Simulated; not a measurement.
This LiAg structure is the end of a relaxation. The cell was found from a structure generator's guess, not taken from experiment.

All numbers below come from DFT PBE, scalar-relativistic, plane waves, PAW. Cutoff 420 eV, Γ-centred mesh, Gaussian smearing, no spin polarisation.

```
Li Ag
1.0
     2.86048    0.00000    0.00000
    -1.43024    2.47725    0.00000
     0.00000    0.00000    5.11320
Li Ag
1 1
Direct
  0.00000 0.00000 0.00000
  0.00000 0.00000 0.50000
```

The zero of energy is the elements' standard structures at the same level; no fitted shifts are applied.

Question: What space group does it have?

Answer: P6/mmm (No. 191). Conventional cell: a = 2.860 Å, c = 5.113 Å. Li is surrounded by 2 Ag at 2.56 Å and 6 Li at 2.86 Å; Ag has 2 Li at 2.56 Å and 6 Ag at 2.86 Å.

Question: How far does it lie from the elements in energy?

Answer: +0.01 eV/atom. The formation energy is too near zero to say whether this cell lies below the elements.

Question: Is it a metal?

Answer: Yes, bands cross the Fermi level on the 24×24×12 mesh.

The last run used a 24×24×12 mesh (in the run's order of axes) for its 2-atom cell and Gaussian smearing of 0.10 eV. For metals, differences of a few meV/atom aren't resolved. A structure relaxed within its symmetry needn't be a true minimum.

Wall time of the runs with 2 atoms in the input, where recorded: PBE single point, 0.87 s; PBE cell relaxation (2 runs), 5.4 to 58 s each. They ran on one thread of Intel Xeon Platinum 8488C (Sapphire Rapids). The times give a sense of scale, and aren't a controlled comparison. The hosts were shared, and the program was a development build.
